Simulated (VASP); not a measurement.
# Mg2Ge in VASP: work function with PBE

Aim: the work function of Mg2Ge with PBE.

Everything below comes from runs of VASP 6.6.1. Logs are shortened: lines on timing, memory, paths and dates and some standing lists are left out, and cuts for length are marked.

## Step 1: Starting point

The cell holds a slab with vacuum, 9 atoms: a = 4.536 Å, b = 4.536 Å, c = 23.258 Å, α = 90.00°, β = 90.00°, γ = 120.00°.

The cell was built by a generator and needn't be a form met in nature.

## Step 2: Work function, PBE

The input, INCAR:

```
SYSTEM = Mg2Ge
PREC = Accurate
ENCUT = 700
EDIFF = 1E-6
ISMEAR = 0
SIGMA = 0.03
LREAL = .False.
LASPH = .True.
NELM = 80
ALGO = Normal
ISIF = 2
LWAVE = .False.
LCHARG = .True.
LDIPOL = .True.
IDIPOL = 3
DIPOL = 0.5 0.5 0.500
GGA = PE
LVHAR = .True.
LVACPOTAV = .True.
KPAR = 2
```

The input, KPOINTS:

```
regular mesh
0
Gamma
  7 7 1
  0 0 0
```

The input, POSCAR:

```
Mg2Ge                                   
1.0
    4.5357081700      0.0000000000      0.0000000000
   -2.2678540800      3.9280384800      0.0000000000
    0.0000000000      0.0000000000     23.2584724600
  Mg              Ge            
     6     3
Direct
     0.0000000000000000    1.0000000000000000    0.3093120022103535
     0.3333330000000032    0.6666669999999968    0.3815490247118867
     0.6666669999999968    0.3333330000000032    0.4592824019089615
     0.0000000000000000    0.0000000000000000    0.5407175980910385
     0.3333330000000032    0.6666669999999968    0.6184509752881131
     0.6666669999999968    0.3333330000000032    0.6906879977896463
     0.6666669999999968    0.3333330000000032    0.3372022690597714
     0.3333330000000032    0.6666669999999968    0.4999978399999989
     0.0000000000000000    0.0000000000000000    0.6627977309402286
```

Potentials or basis: VASP PAW PBE potentials, release 64 (Mg, Ge_d).

Launch:

```console
cat potpaw_PBE.64/Mg/POTCAR potpaw_PBE.64/Ge_d/POTCAR > POTCAR
mpirun -np 2 vasp_std > vasp.out
```

OUTCAR:

```text
SYSTEM = Mg2Ge
   PREC = Accurate
   ENCUT = 700
   EDIFF = 1E-6
   ISMEAR = 0
   LREAL = .False.
   LASPH = .True.
   NELM = 80
   ISIF = 2
   GGA = PE

 ion  position               nearest neighbor table
   1  0.000  0.000  0.309-   7 2.70   7 2.70   7 2.70   2 3.11   2 3.11   2 3.11
   2  0.333  0.667  0.382-   8 2.75   7 2.81   7 2.81   7 2.81   1 3.11   1 3.11   1 3.11   3 3.18
                             3 3.18   3 3.18
   3  0.667  0.333  0.459-   8 2.78   8 2.78   8 2.78   7 2.84   2 3.18   2 3.18   2 3.18   4 3.23
                             4 3.23   4 3.23
   4  0.000  0.000  0.541-   8 2.78   8 2.78   8 2.78   9 2.84   5 3.18   5 3.18   5 3.18   3 3.23
                             3 3.23   3 3.23
   5  0.333  0.667  0.618-   8 2.76   9 2.81   9 2.81   9 2.81   6 3.11   6 3.11   6 3.11   4 3.18
                             4 3.18   4 3.18
   6  0.667  0.333  0.691-   9 2.70   9 2.70   9 2.70   5 3.11   5 3.11   5 3.11
   7  0.667  0.333  0.337-   1 2.70   1 2.70   1 2.70   2 2.81   2 2.81   2 2.81   3 2.84
   8  0.333  0.667  0.500-   2 2.75   5 2.76   3 2.78   3 2.78   3 2.78   4 2.78   4 2.78   4 2.78

   9  0.000  0.000  0.663-   6 2.70   6 2.70   6 2.70   5 2.81   5 2.81   5 2.81   4 2.84

  LATTYP: Found a hexagonal cell.
 ALAT       =     4.5357081700
 C/A-ratio  =     5.1278591100

  Lattice vectors:

 A1 = (   4.5357081700,   0.0000000000,   0.0000000000)
 A2 = (  -2.2678540800,   3.9280384800,   0.0000000000)
 A3 = (   0.0000000000,   0.0000000000,  23.2584724600)

Analysis of symmetry for initial positions (statically):
=====================================================================
 Subroutine PRICEL returns:
 Original cell was already a primitive cell.

 Routine SETGRP: Setting up the symmetry group for a
 hexagonal supercell.

 Subroutine GETGRP returns: Found 12 space group operations
 (whereof  6 operations were pure point group operations)
 out of a pool of 24 trial point group operations.

The static configuration has the point symmetry C_3v.
 The point group associated with its full space group is D_3d.

Analysis of symmetry for dynamics (positions and initial velocities):
=====================================================================
 Subroutine PRICEL returns:
 Original cell was already a primitive cell.

 Routine SETGRP: Setting up the symmetry group for a
 hexagonal supercell.

 Subroutine GETGRP returns: Found 12 space group operations
 (whereof  6 operations were pure point group operations)
 out of a pool of 24 trial point group operations.

The dynamic configuration has the point symmetry C_3v.
 The point group associated with its full space group is D_3d.

 Subroutine INISYM returns: Found 12 space group operations
 (whereof  6 operations are pure point group operations),
 and found     1 'primitive' translations

----------------------------------------------------------------------------------------

                                     Primitive cell

  volume of cell :     414.3831

  direct lattice vectors                    reciprocal lattice vectors
     4.535708170  0.000000000  0.000000000     0.220472738  0.127289995  0.000000000
    -2.267854080  3.928038480  0.000000000     0.000000000  0.254579991  0.000000000
     0.000000000  0.000000000 23.258472460     0.000000000  0.000000000  0.042995085

  length of vectors
     4.535708170  4.535708151 23.258472460     0.254579990  0.254579991  0.042995085

  position of ions in fractional coordinates (direct lattice)
     0.000000000  0.000000000  0.309312002
     0.333333000  0.666667000  0.381549025
     0.666667000  0.333333000  0.459282402
     0.000000000  0.000000000  0.540717598
     0.333333000  0.666667000  0.618450975
     0.666667000  0.333333000  0.690687998
     0.666667000  0.333333000  0.337202269
     0.333333000  0.666667000  0.499997840
     0.000000000  0.000000000  0.662797731

  ion indices of the primitive-cell ions
   primitive index   ion index
                 1           1
                 2           2
                 3           3
                 4           4
                 5           5
                 6           6
                 7           7
                 8           8
                 9           9

----------------------------------------------------------------------------------------

 KPOINTS: regular mesh

Automatic generation of k-mesh.
 Grid dimensions read from file:
 generate k-points for:    7    7    1

 Generating k-lattice:

  Cartesian coordinates                     Fractional coordinates (reciprocal lattice)
     0.031496105  0.018184285  0.000000000     0.142857143  0.000000000  0.000000000
     0.000000000  0.036368570  0.000000000     0.000000000  0.142857143  0.000000000
     0.000000000  0.000000000  0.042995085     0.000000000  0.000000000  1.000000000

  Length of vectors
     0.036368570  0.036368570  0.042995085

  Shift w.r.t. Gamma in fractional coordinates (k-lattice)
     0.000000000  0.000000000  0.000000000

 Subroutine IBZKPT returns following result:
 ===========================================

 Found      8 irreducible k-points:

 Following reciprocal coordinates:
            Coordinates               Weight
  0.000000  0.000000  0.000000      1.000000
  0.142857  0.000000  0.000000      6.000000
  0.285714  0.000000  0.000000      6.000000
  0.428571  0.000000  0.000000      6.000000
  0.142857  0.142857  0.000000      6.000000
  0.285714  0.142857  0.000000     12.000000
  0.428571  0.142857  0.000000      6.000000
  0.285714  0.285714  0.000000      6.000000
   k-points           NKPTS =      8   k-points in BZ     NKDIM =      8   number of bands    NBANDS=     32
   number of dos      NEDOS =    301   number of ions     NIONS =      9
   total plane-waves  NPLWV = 336000
   dimension x,y,z NGX =    40 NGY =   40 NGZ =  210
   dimension x,y,z NGXF=    80 NGYF=   80 NGZF=  420
   ions per type =               6   3
   NGX,Y,Z   is equivalent  to a cutoff of  14.66, 14.66, 15.01 a.u.
   NGXF,Y,Z  is equivalent  to a cutoff of  29.32, 29.32, 30.02 a.u.
 SYSTEM =  Mg2Ge
   PREC   = accura    normal or accurate (medium, high low for compatibility)
   ISTART =      0    job   : 0-new  1-cont  2-samecut
   ICHARG =      2    charge: 1-file 2-atom 10-const
   ISPIN  =      1    spin polarized calculation?
   LNONCOLLINEAR =      F non collinear calculations
   LSORBIT =      F    spin-orbit coupling
   LASPH  =      T    aspherical Exc in radial PAW
   ENCUT  =  700.0 eV  51.45 Ry    7.17 a.u.   9.78  9.78 50.17*2*pi/ulx,y,z
   NELM   =     80;   NELMIN=  2; NELMDL= -5     # of ELM steps
   EDIFF  = 0.1E-05   stopping-criterion for ELM
   LREAL  =      F    real-space projection
   EDIFFG = 0.1E-04   stopping-criterion for IOM
   NSW    =      0    number of steps for IOM
   IBRION =     -1    ionic relax: 0-MD 1-quasi-New 2-CG
   NFREE  =      0    steps in history (QN), initial steepest desc. (CG)
   ISIF   =      2    stress and relaxation
   ISYM   =      2    0-nonsym 1-usesym 2-fastsym
   POTIM  = 0.5000    time-step for ionic-motion
   TEBEG  =    0.0;   TEEND  =   0.0 temperature during run
   PSTRESS=    0.0 pullay stress
   NELECT =      54.0000    total number of electrons
   NUPDOWN=      -1.0000    fix difference up-down
   EMIN   =  10.00;   EMAX   =-10.00  energy-range for DOS
   EFERMI =   0.00;   METHOD = LEGACY
   ISMEAR =     0;   SIGMA  =   0.03  broadening in eV -4-tet -1-fermi 0-gaus
   EFERMI_NEDOS =   21; number of points for ismear=-14 and -15
   IALGO  =     38    algorithm
   IMIX   =      4    mixing-type and parameters
     AMIX     =   0.40;   BMIX     =  1.00
     AMIX_MAG =   1.60;   BMIX_MAG =  1.00
  volume/ion in A,a.u.               =      46.04       310.71
  Fermi-wavevector in a.u.,A,eV,Ry     =   0.829989  1.568451  9.372794  0.688881
  Thomas-Fermi vector in A             =   1.942629
   LORBIT       =      0    0 simple, 1 ext, 2 COOP (PROOUT), +10 PAW based schemes
   GGA     = PE    functional components
   LHFCALC =     F    Hartree Fock is set to
   AEXX    =    0.0000 exact exchange contribution
   IVDW    =     0    specifies the selected vdW correction
   LEPSILON=     F    determine dielectric tensor
   LRPA    =     F    only Hartree local field effects (RPA)
 non-spin polarized calculation
 Gauss-broadening in eV      SIGMA  =   0.03
  energy-cutoff  :      700.00
  volume of cell :      414.38
 maximum number of plane-waves:     17445
 NGX is ok and might be reduce to    40
   NGX = 19   NGY = 19   NGZ =101

 number of electron      54.0000002 magnetization

 dipolmoment           0.000000      0.000000      0.000284 electrons x Angstroem

 Free energy of the ion-electron system (eV)
  ---------------------------------------------------
  ext. energy  EPLUGINS =         0.00000000
  ---------------------------------------------------
  free energy    TOTEN  =       -23.81103603 eV

  energy without entropy =      -23.81103603  energy(sigma->0) =      -23.81103603

 E-fermi :   0.0976     XC(G=0):  -4.9636

 val. band max:       -0.1109101964   @ k =   0.0000   0.0000   0.0000
 cond. band min:       0.4800547636   @ k =   0.4286   0.0000   0.0000
 fundamental gap:      0.5909649600
 Fermi energy:         0.0975675190

 k-point     1 :       0.0000    0.0000    0.0000
  band No.  band energies     occupation
      1     -23.7315      2.00000
      2     -23.7306      2.00000
      3     -23.7306      2.00000
      4     -23.7287      2.00000
      5     -23.7278      2.00000
      6     -23.7278      2.00000
[... 24 lines left out ...]
     31       2.1180      0.00000
     32       2.1685      0.00000
[... 214 lines left out ...]
      2     -23.7306      2.00000
      3     -23.7302      2.00000
      4     -23.7279      2.00000
      5     -23.7277      2.00000
      6     -23.7273      2.00000
[... 24 lines left out ...]
     31       2.3211      0.00000
     32       3.2920      0.00000

------------------------ aborting loop because EDIFF is reached ----------------------------------------

  FORCE on cell =-STRESS in cart. coord.  units (eV):
  Direction    XX          YY          ZZ          XY          YZ          ZX
  --------------------------------------------------------------------------------------
  -------------------------------------------------------------------------------------
  Total       -1.0370797     -1.0370797     -0.0641225     -0.0000000      0.0000000     -0.0000000
  in kB       -4.0097814     -4.0097813     -0.2479244     -0.0000000      0.0000000     -0.0000000
  external PRESSURE =      -2.7558290 kB  Pullay stress =       0.0000000 kB

 VOLUME and BASIS-vectors are now :
 -----------------------------------------------------------------------------
  energy-cutoff  :      700.00
  volume of cell :      414.38
      direct lattice vectors                 reciprocal lattice vectors
     4.535708170  0.000000000  0.000000000     0.220472738  0.127289995  0.000000000
    -2.267854080  3.928038480  0.000000000     0.000000000  0.254579991  0.000000000
     0.000000000  0.000000000 23.258472460     0.000000000  0.000000000  0.042995085

 POSITION                                       TOTAL-FORCE (eV/Angst)
 -----------------------------------------------------------------------------------
      0.00000      0.00000      7.19412         0.000000     -0.000000     -0.003599
     -0.00000      2.61869      8.87425         0.000000     -0.000000      0.000618
      2.26786      1.30934     10.68221         0.000000      0.000000     -0.001532
      0.00000      0.00000     12.57627         0.000000      0.000000      0.001532
     -0.00000      2.61869     14.38422         0.000000      0.000000     -0.000618
      2.26786      1.30934     16.06435        -0.000000      0.000000      0.003599
      2.26786      1.30934      7.84281        -0.000000     -0.000000      0.009590
     -0.00000      2.61869     11.62919        -0.000000      0.000000     -0.000000
      0.00000      0.00000     15.41566         0.000000      0.000000     -0.009590
 -----------------------------------------------------------------------------------
    total drift:                                0.000064     -0.000037      0.045995

  FREE ENERGIE OF THE ION-ELECTRON SYSTEM (eV)
  ---------------------------------------------------
  free  energy   TOTEN  =       -23.8110360253 eV

  energy  without entropy=      -23.8110360253  energy(sigma->0) =      -23.81103603

 vacuum level on the upper side and lower side of the slab         3.207         3.204
```

Run time: 2.3 min. Hardware: 2 MPI ranks of Intel Xeon Platinum 8488C (Sapphire Rapids), shared host; peak memory 0.7 GiB.

What came out:

| Quantity | Value |
| --- | --- |
| Free energy | -23.8110 eV |
| Largest force | 0.010 eV/Å |
| Band gap on the k mesh | 0.59 eV, indirect (least direct gap 0.73 eV) |
| Ionisation potential of the upper face | 3.32 eV |

Forces on the atoms (eV/Å):
```
Mg   0.000  0.000 -0.004
Mg   0.000  0.000  0.001
Mg   0.000  0.000 -0.002
Mg   0.000  0.000  0.002
Mg   0.000  0.000 -0.001
Mg   0.000  0.000  0.004
Ge   0.000  0.000  0.010
Ge   0.000  0.000  0.000
Ge   0.000  0.000 -0.010
```

Levels at points of the mesh, in eV from the valence-band top:
```csv
k point,band 23,band 24,band 25,band 26,band 27,band 28,band 29,band 30,band 31,band 32
"(0.00, 0.00, 0.00)",-0.49,-0.27,-0.27,0.00,0.00,0.73,1.29,1.48,2.23,2.28
```

A hybrid or GW would open this gap; PBE tends to underestimate it.
